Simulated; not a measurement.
Level of theory: DFT PBE, scalar-relativistic, plane waves, PAW. Cutoff 420 eV, Γ-centred meshes of about 0.25 Å⁻¹ or finer for metals and 0.3 Å⁻¹ for insulators (2π included), Gaussian smearing. No spin polarisation.

A search over trial structures of Si2Sb5Se gave this relaxed cell.

```xyz
8
Lattice="-4.2011 4.2011 3.0961 4.2011 -4.2011 3.0961 4.2011 4.2011 -3.0961" Properties=species:S:1:pos:R:3 pbc="T T T"
Si    0.0000    4.2011    1.5480
Si    4.2011    0.0000    1.5480
Sb    1.5495    2.6992    3.0961
Sb    2.6991   -1.5495    3.0961
Sb    1.5019    5.7506    0.0000
Sb    2.6516    1.5019    0.0000
Sb    0.0000    0.0000    3.0961
Se    0.0000    0.0000    0.0000
```

Wave vectors count in units of this cell's reciprocal vectors.

Question: Is this structure dynamically stable?

Answer: No. The phonons at Γ go imaginary, to 44i cm⁻¹ at q = (0.00, 0.00, 0.00). (Phonon run: 6×6×6 k mesh, Gaussian smearing of 0.10 eV.) With atoms moved at random and symmetry off, it falls by 6 meV/atom into Cm (No. 8). Conventional cell: a = 12.076 Å, b = 6.231 Å, c = 8.013 Å, β = 131.1°. Si is surrounded by 4 Sb at 2.65–2.67 Å and 2 Si at 3.08–3.15 Å; Sb on its first site is surrounded by 2 Si at 2.66 Å and 1 Se at 2.70 Å; around Sb on its second site lie 2 Si at 2.65 Å and 1 Sb at 2.98 Å; Se is surrounded by 1 Sb at 2.70 Å, 1 Sb at 2.93 Å and 2 Sb at 3.12 Å; 3 more sites not described.

```cif
data_structure
_symmetry_space_group_name_H-M 'Cm'
_symmetry_Int_Tables_number 8
_cell_length_a 12.0756
_cell_length_b 6.2306
_cell_length_c 8.0128
_cell_angle_alpha 90.000
_cell_angle_beta 131.092
_cell_angle_gamma 90.000
_cell_volume 454.36
loop_
_atom_site_label
_atom_site_type_symbol
_atom_site_symmetry_multiplicity
_atom_site_Wyckoff_symbol
_atom_site_fract_x
_atom_site_fract_y
_atom_site_fract_z
_atom_site_occupancy
Si1 Si 4 b 0.02469 0.74687 0.53005 1
Sb1 Sb 2 a 0.83586 0.00000 0.50221 1
Sb2 Sb 2 a 0.83598 0.50000 0.17998 1
Sb3 Sb 2 a 0.19158 0.50000 0.89146 1
Sb4 Sb 2 a 0.18317 0.00000 0.48980 1
Sb5 Sb 2 a 0.45440 0.00000 0.95078 1
Se1 Se 2 a 0.44878 0.50000 0.92544 1
```

Spin–orbit coupling, which can matter for Sb, is left out. Phonons of metals hang on the k mesh and the smearing.

Wall-clock times, where recorded: PBE cell relaxation (2 runs, 8 atoms), 2.4 to 2.6 min each on 1 to 4 threads; PBE phonon run, 9.8 min on 3 threads. They ran on Intel Xeon Platinum 8175M (Skylake/Cascade Lake). Launch command of the longest: `dft run input.yaml --threads 3 --pin off --max-ram 7680MiB --backend cpu --events-out ev --progress --plain --runs-dir out`. Each time covers all that its run computed. The hosts were shared, so the times are rough. The program was a development build.
